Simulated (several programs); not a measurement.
## Many methods on one cell: BeTe (honeycomb monolayer)

BeTe (honeycomb monolayer), relaxed with r2SCAN in the unnamed code, was computed with several methods. The sheet's in-plane cell has a = 4.023 Å, b = 4.023 Å (γ = 120.0°), and its outermost atoms lie 0.00 Å apart along the normal. Around Be lie 3 Te at 2.32 Å; around Te lie 3 Be at 2.32 Å. No spin polarisation and no zero-point or thermal motion; the cell was built from a prototype and may be hypothetical.

```cif
data_structure
_symmetry_space_group_name_H-M 'P 1'
_symmetry_Int_Tables_number 1
_cell_length_a 4.0229
_cell_length_b 4.0229
_cell_length_c 24.6000
_cell_angle_alpha 90.000
_cell_angle_beta 90.000
_cell_angle_gamma 120.000
_cell_volume 344.79
loop_
_atom_site_label
_atom_site_type_symbol
_atom_site_fract_x
_atom_site_fract_y
_atom_site_fract_z
_atom_site_occupancy
Be1 Be 0.33333 0.66667 0.33329 1
Te1 Te 0.66667 0.33333 0.33338 1
```
The sheet repeats along a and b alone.

Gaps and times are for a single point on this cell. Times are rough, from shared hosts (AMD EPYC 7R13 Processor; Arm Neoverse V2; NVIDIA H100 80GB HBM3), and each method has its own mesh and cell size. PM6 (MOPAC), PM7 (MOPAC), GFN1-xTB (tblite), GFN2-xTB (tblite) treat a cluster of cells at its zone centre, which samples few k points: where these miss a band edge, the gap comes out too large for that reason alone. Gaps from k meshes are read at a limited set of points (mesh, symmetry points, PBE's band edges), so each method's own least gap may be somewhat smaller. xTB and the PM methods were fitted mostly to molecules, and can miss a solid's gap by electronvolts. Minimal bases can be far off for gaps. Times of the plane-wave ladder aren't listed, since it ran on unlike processors and cards. GLLB-SC's gap includes the derivative discontinuity. d marks a direct gap, i an indirect one (no mark: not told apart).

```
                              method              kind  gap (eV)  atoms computed  processor time
                         PM7 (MOPAC)    semi-empirical     11.54         cluster               –
                         PM6 (MOPAC)    semi-empirical      8.76         cluster               –
                   GFN1-xTB (tblite)     tight binding      3.27         cluster               –
                   GFN2-xTB (tblite)     tight binding      3.09         cluster               –
              PBE/single zeta (GPAW)       small basis    2.25 i               2               –
light PBE (260 eV and a coarse mesh)  light plane-wave    3.06 d               2           2.4 s
                                 LDA         semilocal    2.99 d               2               –
                                 PBE         semilocal    3.05 d               2               –
                             PBE+SOC         semilocal    3.04 d               2               –
                              r2SCAN         semilocal    3.59 d               2               –
                      GLLB-SC (GPAW)   model potential      5.42               2               –
                               HSE06            hybrid    3.93 d               2               –
                                PBE0            hybrid    4.64 d               2               –
                             LC-ωPBE            hybrid    8.77 i               2               –
                             r2SCANh            hybrid    4.14 d               2               –
                           HSE06+SOC            hybrid    3.92 d               2               –
```

Against HSE06 (3.93 eV) and with closed or daggered gaps left aside, the nearest gap at the points sampled is that of HSE06+SOC (-0.01 eV) and the farthest that of PM7 (MOPAC) (+7.61 eV). HSE06 is only a yardstick of convenience, and nearness to it can be luck.

Only the rows marked +SOC include spin-orbit coupling.
